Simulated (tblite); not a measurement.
## BP: one setting at a time in tblite

Simulated with tblite 0.8.0. This is a test of settings. The cell was built from a prototype and was relaxed with r2SCAN in plane waves (unnamed code). Not every such cell is a known phase. All runs are without spin polarisation.

Space group P6_3mc (No. 186), hexagonal; conventional cell a = 3.191 Å, c = 5.295 Å, 11.67 Å³ an atom. B has 4 P at 1.96–1.98 Å; P has 4 B at 1.96–1.98 Å.

The base run uses GFN1-xTB on a cluster of 72 atoms.

```python
import json
from ase import Atoms
from ase.build import make_supercell
from ase.units import Bohr, GPa, Hartree
from tblite.interface import Calculator

atoms = Atoms(['B', 'B', 'P', 'P'],
              cell=[[3.19081306, 0.0, 0.0], [-1.59540653, 2.76332517, 0.0], [0.0, 0.0, 5.29537164]],
              scaled_positions=[[0.333333333, 0.666666667, 0.000430169], [0.666666667, 0.333333333, 0.500430169], [0.333333333, 0.666666667, 0.374569831], [0.666666667, 0.333333333, 0.874569831]],
              pbc=True)
cluster = make_supercell(atoms, [[3, 0, 0], [0, 3, 0], [0, 0, 2]])
calc = Calculator('GFN1-xTB', cluster.numbers, cluster.positions / Bohr, lattice=cluster.cell[:] / Bohr, periodic=cluster.pbc)
calc.set('temperature', 0.02 / Hartree)
calc.set('max-iter', 150)
res = calc.singlepoint()
levels = res.get('orbital-energies') * Hartree
nv = round(res.get('orbital-occupations').sum() / 2)
cells = len(cluster) // len(atoms)
out = {'energy_per_cell': res.get('energy') * Hartree / cells, 'homo': levels[nv - 1], 'lumo': levels[nv],
       'stress': (-res.get('virial') * Hartree / cluster.get_volume() / GPa).tolist(), 'charges': res.get('charges')[:len(atoms)].tolist(), 'electrons': 2 * nv / cells}
json.dump(out, open('results.json', 'w'))
for key, value in out.items():
    print(key, value)
```

Command: `python run.py`. It took 4.2 s on 1 thread of Arm Neoverse N1 (shared host), peak memory 0.12 GiB.

It converged with a gap of 2.65 eV and a pressure of 5.80 GPa (positive in compression). xTB was fitted to molecules, so gaps, charges and pressures of solids can be far off.

Each further run moved one setting: accuracy (scale of the thresholds); mixer-damping (damping of the charge mixer); temperature (electronic temperature in eV); cluster (size of the cluster in conventional cells). Changes are from the base run, which isn't itself converged in every setting; energies of another Hamiltonian, functional, basis or charge aren't compared, and those at a high electronic temperature are mostly its entropy term.

```tsv
setting	how it ended	gap change (eV)	energy change (meV/atom)	pressure change (GPa)	time (s)
accuracy = 10.0	converged	0.00	0.0	0.00	3.4
mixer-damping = 0.1	converged	0.00	0.0	0.00	4.1
temperature = 0.3	converged	0.00	-0.8	0.01	4.2
accuracy = 1000.0 (poor on purpose)	converged	-0.03	-0.9	-0.11	2.5
cluster = 1x1x1 (poor on purpose)	converged	0.02	5970.2	70.59	1
```

accuracy = 10.0 changes nothing that matters here. mixer-damping = 0.1 changes nothing that matters here. temperature = 0.3 changes nothing that matters here.
